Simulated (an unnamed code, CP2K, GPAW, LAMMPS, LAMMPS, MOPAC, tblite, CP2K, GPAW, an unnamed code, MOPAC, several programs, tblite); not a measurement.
# GaN: cheap methods against density-functional theory

GaN is computed with 13 methods, from the cheapest up to r2SCAN.

Method: no spin polarisation, static lattice; gaps from single points on the cell relaxed beforehand with r²SCAN, in LAMMPS, MOPAC, tblite, CP2K, GPAW, the unnamed code (versions at each run).

2 further runs of the same task are left out: 1 that didn't finish, 1 set aside as unsound or not needed.

**Measured values to compare with.**

A printed reference work, textbook reports, for a bulk crystal of GaN at 0 K: band gap 3.299 eV (direct).

How close the calculation comes is told below.

## 1. The system as given

The structure is cubic, space group F-43m (No. 216). The conventional cell has a = 4.498 Å, b = 4.498 Å, c = 4.498 Å, α = 90.00°, β = 90.00°, γ = 90.00°. Ga (site symmetry -43m) is surrounded by 4 N at 1.95 Å. N (site symmetry -43m) has 4 Ga at 1.95 Å as nearest neighbours.

Structure file:

```cif
data_structure
_symmetry_space_group_name_H-M 'P 1'
_symmetry_Int_Tables_number 1
_cell_length_a 3.1805
_cell_length_b 3.1805
_cell_length_c 3.1805
_cell_angle_alpha 60.000
_cell_angle_beta 60.000
_cell_angle_gamma 60.000
_cell_volume 22.75
loop_
_atom_site_label
_atom_site_type_symbol
_atom_site_fract_x
_atom_site_fract_y
_atom_site_fract_z
_atom_site_occupancy
Ga1 Ga 0.00000 0.00000 0.00000 1
N1 N 0.25000 0.25000 0.25000 1
```

The structure type (zincblende) is imposed and need not be the compound's stable one.

## 2. GaN.sw (force field, LAMMPS 22 Jul 2025 update 4)

A classical potential has no electrons, so it gives no gap; it was fitted to a limited set of data, and other properties can be far off.

Contents of data.lmp:

```
crystal

2 atoms
2 atom types

0.0 3.18049919 xlo xhi
0.0 2.75439309 ylo yhi
0.0 2.59686671 zlo zhi
1.59024959 1.59024959 0.91813103 xy xz yz

Masses

1 69.7230
2 14.0070

Atoms

1 1 3.18049919 0.00000000 0.00000000
2 2 1.59024959 0.91813103 0.64921668
```

Contents of in.lmp:

```
units metal
boundary p p p
atom_style atomic
read_data data.lmp
pair_style sw
pair_coeff * * GaN.sw Ga N
thermo_style custom step pe press pxx pyy pzz pyz pxz pxy vol fmax
thermo_modify format float %.8f
dump 1 all custom 1 dump.lmp id type x y z fx fy fz
dump_modify 1 sort id format float %.8f
run 0
```

On the command line:

```sh
lmp -in in.lmp -log none -nocite
```

The log of the run:

```text
using 1 OpenMP thread(s) per MPI task
Reading data file ...
  triclinic box = (0 0 0) to (3.1804992 2.7543931 2.5968667) with tilt (1.5902496 1.5902496 0.91813103)
WARNING: Triclinic box skew is large. LAMMPS will run inefficiently. (src/src/domain.cpp:221)
  1 by 1 by 1 MPI processor grid
  reading atoms ...
  2 atoms
  read_data CPU = 0.000 seconds
WARNING: No fixes with time integration, atoms won't move
Neighbor list info ...
  max neighbors/atom: 2000, page size: 100000
  master list distance cutoff = 5.36
  ghost atom cutoff = 5.36
  binsize = 2.68, bins = 3 2 1
  1 neighbor lists, perpetual/occasional/extra = 1 0 0
  (1) pair sw, perpetual
      attributes: full, newton on
      pair build: full/bin/atomonly
      stencil: full/bin/3d
      bin: standard
Setting up Verlet run ...
  Unit style    : metal
  Current step  : 0
  Time step     : 0.001
Per MPI rank memory allocation (min/avg/max) = 3.111 | 3.111 | 3.111 Mbytes
   Step         PotEng         Press           Pxx            Pyy            Pzz            Pyz            Pxz            Pxy           Volume          Fmax
         0  -8.68046484 19789.26457938 19789.25781986 19789.26471185 19789.27120642 -0.00129771 0.00519169 0.00734216 22.74944828 0.00000013
Loop time of 1.707e-06 on 1 procs for 0 steps with 2 atoms

0.0% CPU use with 1 MPI tasks x 1 OpenMP threads

MPI task timing breakdown:
Section |  min time  |  avg time  |  max time  |%varavg| %total
---------------------------------------------------------------
Pair    | 0          | 0          | 0          |   0.0 |  0.00
Neigh   | 0          | 0          | 0          |   0.0 |  0.00
Comm    | 0          | 0          | 0          |   0.0 |  0.00
Output  | 0          | 0          | 0          |   0.0 |  0.00
Modify  | 0          | 0          | 0          |   0.0 |  0.00
Other   |            | 1.707e-06  |            |       |100.00

Nlocal:              2 ave           2 max           2 min
Histogram: 1 0 0 0 0 0 0 0 0 0
Nghost:            339 ave         339 max         339 min
Histogram: 1 0 0 0 0 0 0 0 0 0
Neighs:              0 ave           0 max           0 min
Histogram: 1 0 0 0 0 0 0 0 0 0
FullNghs:           92 ave          92 max          92 min
Histogram: 1 0 0 0 0 0 0 0 0 0

Total # of neighbors = 92
Ave neighs/atom = 46
Neighbor list builds = 0
Dangerous builds = 0
```

Run time: 0.1 s. Hardware: 1 thread of Arm Neoverse V2, shared host; peak memory 0.029 GiB.

Pressure 2.0 GPa.

## 3. GaN.sw: relaxing cell and atoms

data.lmp is that of step 2.

Contents of in.lmp:

```
units metal
boundary p p p
atom_style atomic
read_data data.lmp
pair_style sw
pair_coeff * * GaN.sw Ga N
thermo_style custom step pe press pxx pyy pzz pyz pxz pxy vol fmax
thermo_modify format float %.8f
dump 1 all custom 10 dump.lmp id type x y z fx fy fz
dump_modify 1 sort id format float %.8f
thermo 10
fix 1 all box/relax tri 0.0 vmax 0.001
min_style cg
minimize 0.0 1.0e-6 400 4000
minimize 0.0 1.0e-6 400 4000
unfix 1
undump 1
write_dump all custom end.lmp id type x y z modify sort id format float %.8f
run 0
```

On the command line:

```sh
lmp -in in.lmp -log none -nocite
```

The log of the run:

```text
using 1 OpenMP thread(s) per MPI task
Reading data file ...
  triclinic box = (0 0 0) to (3.1804992 2.7543931 2.5968667) with tilt (1.5902496 1.5902496 0.91813103)
WARNING: Triclinic box skew is large. LAMMPS will run inefficiently. (src/src/domain.cpp:221)
  1 by 1 by 1 MPI processor grid
  reading atoms ...
  2 atoms
  read_data CPU = 0.000 seconds
Neighbor list info ...
  max neighbors/atom: 2000, page size: 100000
  master list distance cutoff = 5.36
  ghost atom cutoff = 5.36
  binsize = 2.68, bins = 3 2 1
  1 neighbor lists, perpetual/occasional/extra = 1 0 0
  (1) pair sw, perpetual
      attributes: full, newton on
      pair build: full/bin/atomonly
      stencil: full/bin/3d
      bin: standard
Setting up cg style minimization ...
  Unit style    : metal
  Current step  : 0
WARNING: Energy due to 6 extra global DOFs will be included in minimizer energies
 (src/src/min.cpp:222)
Per MPI rank memory allocation (min/avg/max) = 4.236 | 4.236 | 4.236 Mbytes
   Step         PotEng         Press           Pxx            Pyy            Pzz            Pyz            Pxz            Pxy           Volume          Fmax
         0  -8.68046484 19789.26457938 19789.25781986 19789.26471185 19789.27120642 -0.00129771 0.00519169 0.00734216 22.74944828 0.00000013
        10  -8.68180017 22.54443034 27.45380802 17.60673832 22.57274468 15.81076947 -2.61969437 1.03064028 22.96657014 0.00029810
        20  -8.68180018 0.03289449 0.03138193 0.03370708 0.03359445 -0.00205127 0.00127447 -0.06864653 22.96682137 0.00000029
        22  -8.68180018 -0.01268315 -0.01642984 -0.00899259 -0.01262703 -0.00268809 -0.00224900 -0.00425107 22.96682188 0.00000022
Loop time of 0.000555695 on 1 procs for 22 steps with 2 atoms

42.8% CPU use with 1 MPI tasks x 1 OpenMP threads

Minimization stats:
  Stopping criterion = force tolerance
  Energy initial, next-to-last, final =
     -8.68046484366434   -8.6818001776701  -8.68180017767011
  Force two-norm initial, final = 0.48668817 4.6256925e-07
  Force max component initial, final = 0.28098964 2.3477248e-07
  Final line search alpha, max atom move = 1 2.3477248e-07
  Iterations, force evaluations = 22 41

MPI task timing breakdown:
Section |  min time  |  avg time  |  max time  |%varavg| %total
---------------------------------------------------------------
Pair    | 0.00026246 | 0.00026246 | 0.00026246 |   0.0 | 47.23
Neigh   | 0          | 0          | 0          |   0.0 |  0.00
Comm    | 4.6405e-05 | 4.6405e-05 | 4.6405e-05 |   0.0 |  8.35
Output  | 3.9164e-05 | 3.9164e-05 | 3.9164e-05 |   0.0 |  7.05
Modify  | 0          | 0          | 0          |   0.0 |  0.00
Other   |            | 0.0002077  |            |       | 37.37

Nlocal:              2 ave           2 max           2 min
Histogram: 1 0 0 0 0 0 0 0 0 0
Nghost:            339 ave         339 max         339 min
Histogram: 1 0 0 0 0 0 0 0 0 0
Neighs:              0 ave           0 max           0 min
Histogram: 1 0 0 0 0 0 0 0 0 0
FullNghs:           92 ave          92 max          92 min
Histogram: 1 0 0 0 0 0 0 0 0 0

Total # of neighbors = 92
Ave neighs/atom = 46
Neighbor list builds = 0
Dangerous builds = 0
Setting up cg style minimization ...
  Unit style    : metal
  Current step  : 22
WARNING: Energy due to 6 extra global DOFs will be included in minimizer energies
 (src/src/min.cpp:222)
Per MPI rank memory allocation (min/avg/max) = 5.486 | 5.486 | 5.486 Mbytes
   Step         PotEng         Press           Pxx            Pyy            Pzz            Pyz            Pxz            Pxy           Volume          Fmax
        22  -8.68180018 -0.01268315 -0.01642984 -0.00899259 -0.01262703 -0.00268808 -0.00224900 -0.00425107 22.96682188 0.00000022
        23  -8.68180018 0.00267837 0.00291072 0.00240587 0.00271853 -0.00077570 -0.00945537 -0.01382521 22.96682171 0.00000002
Loop time of 4.7874e-05 on 1 procs for 1 steps with 2 atoms

43.9% CPU use with 1 MPI tasks x 1 OpenMP threads

Minimization stats:
  Stopping criterion = force tolerance
  Energy initial, next-to-last, final =
     -8.68180017767011  -8.68180017767011  -8.68180017767011
  Force two-norm initial, final = 4.6334073e-07 2.9219176e-07
  Force max component initial, final = 2.3551786e-07 2.2883991e-07
  Final line search alpha, max atom move = 1 2.2883991e-07
  Iterations, force evaluations = 1 2

MPI task timing breakdown:
Section |  min time  |  avg time  |  max time  |%varavg| %total
---------------------------------------------------------------
Pair    | 1.956e-05  | 1.956e-05  | 1.956e-05  |   0.0 | 40.86
Neigh   | 0          | 0          | 0          |   0.0 |  0.00
Comm    | 3.426e-06  | 3.426e-06  | 3.426e-06  |   0.0 |  7.16
Output  | 0          | 0          | 0          |   0.0 |  0.00
Modify  | 0          | 0          | 0          |   0.0 |  0.00
Other   |            | 2.489e-05  |            |       | 51.99

Nlocal:              2 ave           2 max           2 min
Histogram: 1 0 0 0 0 0 0 0 0 0
Nghost:            339 ave         339 max         339 min
Histogram: 1 0 0 0 0 0 0 0 0 0
Neighs:              0 ave           0 max           0 min
Histogram: 1 0 0 0 0 0 0 0 0 0
FullNghs:           92 ave          92 max          92 min
Histogram: 1 0 0 0 0 0 0 0 0 0

Total # of neighbors = 92
Ave neighs/atom = 46
Neighbor list builds = 0
Dangerous builds = 0
WARNING: No fixes with time integration, atoms won't move
Setting up Verlet run ...
  Unit style    : metal
  Current step  : 23
  Time step     : 0.001
Per MPI rank memory allocation (min/avg/max) = 3.111 | 3.111 | 3.111 Mbytes
   Step         PotEng         Press           Pxx            Pyy            Pzz            Pyz            Pxz            Pxy           Volume          Fmax
        23  -8.68180018 0.00267837 0.00291072 0.00240587 0.00271853 -0.00077570 -0.00945537 -0.01382521 22.96682171 0.00000002
Loop time of 9.22e-07 on 1 procs for 0 steps with 2 atoms

0.0% CPU use with 1 MPI tasks x 1 OpenMP threads

MPI task timing breakdown:
Section |  min time  |  avg time  |  max time  |%varavg| %total
---------------------------------------------------------------
Pair    | 0          | 0          | 0          |   0.0 |  0.00
Neigh   | 0          | 0          | 0          |   0.0 |  0.00
Comm    | 0          | 0          | 0          |   0.0 |  0.00
Output  | 0          | 0          | 0          |   0.0 |  0.00
Modify  | 0          | 0          | 0          |   0.0 |  0.00
Other   |            | 9.22e-07   |            |       |100.00

Nlocal:              2 ave           2 max           2 min
Histogram: 1 0 0 0 0 0 0 0 0 0
Nghost:            339 ave         339 max         339 min
Histogram: 1 0 0 0 0 0 0 0 0 0
Neighs:              0 ave           0 max           0 min
Histogram: 1 0 0 0 0 0 0 0 0 0
FullNghs:           92 ave          92 max          92 min
Histogram: 1 0 0 0 0 0 0 0 0 0

Total # of neighbors = 92
Ave neighs/atom = 46
Neighbor list builds = 0
Dangerous builds = 0
```

Wall time 0.1 s (1 thread of Arm Neoverse V2, shared host); peak memory 0.03 GiB.

The volume goes from 11.37 to 11.48 Å³ an atom.

Further single points at scaled volumes (its own cell, shape and fractional coordinates held; logs not shown):

```
volume (Å³/atom)  energy (meV/atom, from the lowest)
           10.79                                28.6
           11.14                                 6.9
           11.48                                 0.0
           11.83                                 6.4
           12.17                                24.8
```

A third-order Birch-Murnaghan fit gives V₀ = 11.48 Å³ an atom and B₀ = 206 GPa, with shape and fractional coordinates held.

## 4. PM6 (semi-empirical, MOPAC 23.2.5)

The gap of PM6 and PM7 is a difference of Hartree-Fock-like orbital energies, with no screening; it often comes out too large, and it hangs on the parameters.

Contents of run.mop:

```
PM6 1SCF GRADIENTS AUX(PRECISION=6) THREADS=1
crystal as a cluster of 2x2x2 conventional cells

Ga 6.746858 1 0.000000 1 -6.746858 1
N 7.871334 1 1.124476 1 -5.622381 1
Ga 2.248953 1 0.000000 1 -6.746858 1
N 3.373429 1 1.124476 1 -5.622381 1
Ga 4.497905 1 2.248953 1 -6.746858 1
N 5.622381 1 3.373429 1 -5.622381 1
Ga 6.746858 1 4.497905 1 -6.746858 1
N 7.871334 1 5.622381 1 -5.622381 1
Ga 4.497905 1 0.000000 1 -4.497905 1
N 5.622381 1 1.124476 1 -3.373429 1
Ga 6.746858 1 2.248953 1 -4.497905 1
N 7.871334 1 3.373429 1 -3.373429 1
Ga 6.746858 1 0.000000 1 -2.248953 1
N 7.871334 1 1.124476 1 -1.124476 1
Ga 0.000000 1 2.248953 1 -6.746858 1
N 1.124476 1 3.373429 1 -5.622381 1
Ga 2.248953 1 4.497905 1 -6.746858 1
N 3.373429 1 5.622381 1 -5.622381 1
Ga 4.497905 1 6.746858 1 -6.746858 1
N 5.622381 1 7.871334 1 -5.622381 1
Ga 0.000000 1 0.000000 1 -4.497905 1
N 1.124476 1 1.124476 1 -3.373429 1
Ga 2.248953 1 2.248953 1 -4.497905 1
N 3.373429 1 3.373429 1 -3.373429 1
Ga 4.497905 1 4.497905 1 -4.497905 1
N 5.622381 1 5.622381 1 -3.373429 1
Ga 6.746858 1 6.746858 1 -4.497905 1
N 7.871334 1 7.871334 1 -3.373429 1
Ga 2.248953 1 0.000000 1 -2.248953 1
N 3.373429 1 1.124476 1 -1.124476 1
Ga 4.497905 1 2.248953 1 -2.248953 1
N 5.622381 1 3.373429 1 -1.124476 1
Ga 6.746858 1 4.497905 1 -2.248953 1
N 7.871334 1 5.622381 1 -1.124476 1
Ga 4.497905 1 0.000000 1 0.000000 1
N 5.622381 1 1.124476 1 -7.871334 1
Ga 6.746858 1 2.248953 1 0.000000 1
N 7.871334 1 3.373429 1 -7.871334 1
Ga 0.000000 1 6.746858 1 -6.746858 1
N 1.124476 1 7.871334 1 -5.622381 1
Ga 0.000000 1 4.497905 1 -4.497905 1
N 1.124476 1 5.622381 1 -3.373429 1
Ga 2.248953 1 6.746858 1 -4.497905 1
N 3.373429 1 7.871334 1 -3.373429 1
Ga 0.000000 1 2.248953 1 -2.248953 1
N 1.124476 1 3.373429 1 -1.124476 1
Ga 2.248953 1 4.497905 1 -2.248953 1
N 3.373429 1 5.622381 1 -1.124476 1
Ga 4.497905 1 6.746858 1 -2.248953 1
N 5.622381 1 7.871334 1 -1.124476 1
Ga 0.000000 1 0.000000 1 0.000000 1
N 1.124476 1 1.124476 1 -7.871334 1
Ga 2.248953 1 2.248953 1 0.000000 1
N 3.373429 1 3.373429 1 -7.871334 1
Ga 4.497905 1 4.497905 1 0.000000 1
N 5.622381 1 5.622381 1 -7.871334 1
Ga 6.746858 1 6.746858 1 0.000000 1
N 7.871334 1 7.871334 1 -7.871334 1
Ga 0.000000 1 6.746858 1 -2.248953 1
N 1.124476 1 7.871334 1 -1.124476 1
Ga 0.000000 1 4.497905 1 0.000000 1
N 1.124476 1 5.622381 1 -7.871334 1
Ga 2.248953 1 6.746858 1 0.000000 1
N 3.373429 1 7.871334 1 -7.871334 1
Tv 8.995810 1 0.000000 1 0.000000 1
Tv 0.000000 1 0.000000 1 -8.995810 1
Tv 0.000000 1 8.995810 1 0.000000 1
```

On the command line:

```sh
mopac run.mop
```

The log of the run, cut to the lines that bear on the results:

```text
[...]
           Empirical Formula: N32 Ga32  =    64 atoms
[...]
     SCF FIELD WAS ACHIEVED
[...]
                                                       MOPAC v23.2.5 Linux
          FINAL HEAT OF FORMATION =       1500.33011 KCAL/MOL =    6277.38120 KJ/MOL
          H.o.F. per unit cell    =         46.88532 KCAL, for 32 unit cells, unit cell = N1 Ga1
          GRADIENT NORM           =       1117.14842          =       139.64355 PER ATOM
          IONIZATION POTENTIAL    =          9.736975 EV
          HOMO LUMO ENERGIES (EV) =         -9.737 -4.839
          NO. OF FILLED LEVELS    =        128
          MOLECULAR WEIGHT        =       2679.7344         POINT GROUP:  C3v
          VOLUME OF UNIT CELL     =        727.982 CUBIC ANGSTROMS
          DENSITY                 =          6.113 GRAMS/CC
                              A   =          8.996 ANGSTROMS
                              B   =          8.996 ANGSTROMS
                              C   =          8.996 ANGSTROMS
[...]
 * JOB ENDED NORMALLY *
[...]
```

Gap 4.90 eV. The 64 atoms of the cluster fold only a few k-points onto the zone centre, so gap and energy may not be converged in the cluster's size. The energy is far off (a heat of formation of +23 kcal/mol an atom): the parameters don't suit this compound.

## 5. PM7 (semi-empirical, MOPAC 23.2.5)

Contents of run.mop:

```
PM7 1SCF GRADIENTS AUX(PRECISION=6) THREADS=1
crystal as a cluster of 2x2x2 conventional cells

Ga 6.746858 1 0.000000 1 -6.746858 1
N 7.871334 1 1.124476 1 -5.622381 1
Ga 2.248953 1 0.000000 1 -6.746858 1
N 3.373429 1 1.124476 1 -5.622381 1
Ga 4.497905 1 2.248953 1 -6.746858 1
N 5.622381 1 3.373429 1 -5.622381 1
Ga 6.746858 1 4.497905 1 -6.746858 1
N 7.871334 1 5.622381 1 -5.622381 1
Ga 4.497905 1 0.000000 1 -4.497905 1
N 5.622381 1 1.124476 1 -3.373429 1
Ga 6.746858 1 2.248953 1 -4.497905 1
N 7.871334 1 3.373429 1 -3.373429 1
Ga 6.746858 1 0.000000 1 -2.248953 1
N 7.871334 1 1.124476 1 -1.124476 1
Ga 0.000000 1 2.248953 1 -6.746858 1
N 1.124476 1 3.373429 1 -5.622381 1
Ga 2.248953 1 4.497905 1 -6.746858 1
N 3.373429 1 5.622381 1 -5.622381 1
Ga 4.497905 1 6.746858 1 -6.746858 1
N 5.622381 1 7.871334 1 -5.622381 1
Ga 0.000000 1 0.000000 1 -4.497905 1
N 1.124476 1 1.124476 1 -3.373429 1
Ga 2.248953 1 2.248953 1 -4.497905 1
N 3.373429 1 3.373429 1 -3.373429 1
Ga 4.497905 1 4.497905 1 -4.497905 1
N 5.622381 1 5.622381 1 -3.373429 1
Ga 6.746858 1 6.746858 1 -4.497905 1
N 7.871334 1 7.871334 1 -3.373429 1
Ga 2.248953 1 0.000000 1 -2.248953 1
N 3.373429 1 1.124476 1 -1.124476 1
Ga 4.497905 1 2.248953 1 -2.248953 1
N 5.622381 1 3.373429 1 -1.124476 1
Ga 6.746858 1 4.497905 1 -2.248953 1
N 7.871334 1 5.622381 1 -1.124476 1
Ga 4.497905 1 0.000000 1 0.000000 1
N 5.622381 1 1.124476 1 -7.871334 1
Ga 6.746858 1 2.248953 1 0.000000 1
N 7.871334 1 3.373429 1 -7.871334 1
Ga 0.000000 1 6.746858 1 -6.746858 1
N 1.124476 1 7.871334 1 -5.622381 1
Ga 0.000000 1 4.497905 1 -4.497905 1
N 1.124476 1 5.622381 1 -3.373429 1
Ga 2.248953 1 6.746858 1 -4.497905 1
N 3.373429 1 7.871334 1 -3.373429 1
Ga 0.000000 1 2.248953 1 -2.248953 1
N 1.124476 1 3.373429 1 -1.124476 1
Ga 2.248953 1 4.497905 1 -2.248953 1
N 3.373429 1 5.622381 1 -1.124476 1
Ga 4.497905 1 6.746858 1 -2.248953 1
N 5.622381 1 7.871334 1 -1.124476 1
Ga 0.000000 1 0.000000 1 0.000000 1
N 1.124476 1 1.124476 1 -7.871334 1
Ga 2.248953 1 2.248953 1 0.000000 1
N 3.373429 1 3.373429 1 -7.871334 1
Ga 4.497905 1 4.497905 1 0.000000 1
N 5.622381 1 5.622381 1 -7.871334 1
Ga 6.746858 1 6.746858 1 0.000000 1
N 7.871334 1 7.871334 1 -7.871334 1
Ga 0.000000 1 6.746858 1 -2.248953 1
N 1.124476 1 7.871334 1 -1.124476 1
Ga 0.000000 1 4.497905 1 0.000000 1
N 1.124476 1 5.622381 1 -7.871334 1
Ga 2.248953 1 6.746858 1 0.000000 1
N 3.373429 1 7.871334 1 -7.871334 1
Tv 8.995810 1 0.000000 1 0.000000 1
Tv 0.000000 1 0.000000 1 -8.995810 1
Tv 0.000000 1 8.995810 1 0.000000 1
```

On the command line:

```sh
mopac run.mop
```

The log of the run, cut to the lines that bear on the results:

```text
[...]
           Empirical Formula: N32 Ga32  =    64 atoms
[...]
     SCF FIELD WAS ACHIEVED
[...]
                                                       MOPAC v23.2.5 Linux
          FINAL HEAT OF FORMATION =      -1080.97137 KCAL/MOL =   -4522.78420 KJ/MOL
          H.o.F. per unit cell    =        -33.78036 KCAL, for 32 unit cells, unit cell = N1 Ga1
          GRADIENT NORM           =         21.59825          =       2.69978 PER ATOM
          IONIZATION POTENTIAL    =          8.781396 EV
          HOMO LUMO ENERGIES (EV) =         -8.781 -5.886
          NO. OF FILLED LEVELS    =        128
          MOLECULAR WEIGHT        =       2679.7344         POINT GROUP:  C3v
          VOLUME OF UNIT CELL     =        727.982 CUBIC ANGSTROMS
          DENSITY                 =          6.113 GRAMS/CC
                              A   =          8.996 ANGSTROMS
                              B   =          8.996 ANGSTROMS
                              C   =          8.996 ANGSTROMS
[...]
 * JOB ENDED NORMALLY *
[...]
```

Gap 2.90 eV. The 64 atoms of the cluster fold only a few k-points onto the zone centre, so gap and energy may not be converged in the cluster's size.

Further single points at scaled volumes (the reference cell, shape and fractional coordinates held; logs not shown):

```
volume (Å³/atom)  energy (meV/atom, from the lowest)
           10.01                               226.9
           10.69                                47.5
           11.37                                 0.0
           12.06                                47.1
           12.74                               161.0
```

A third-order Birch-Murnaghan fit gives V₀ = 11.34 Å³ an atom and B₀ = 370 GPa, with shape and fractional coordinates held.

[end of part 1 of 2]
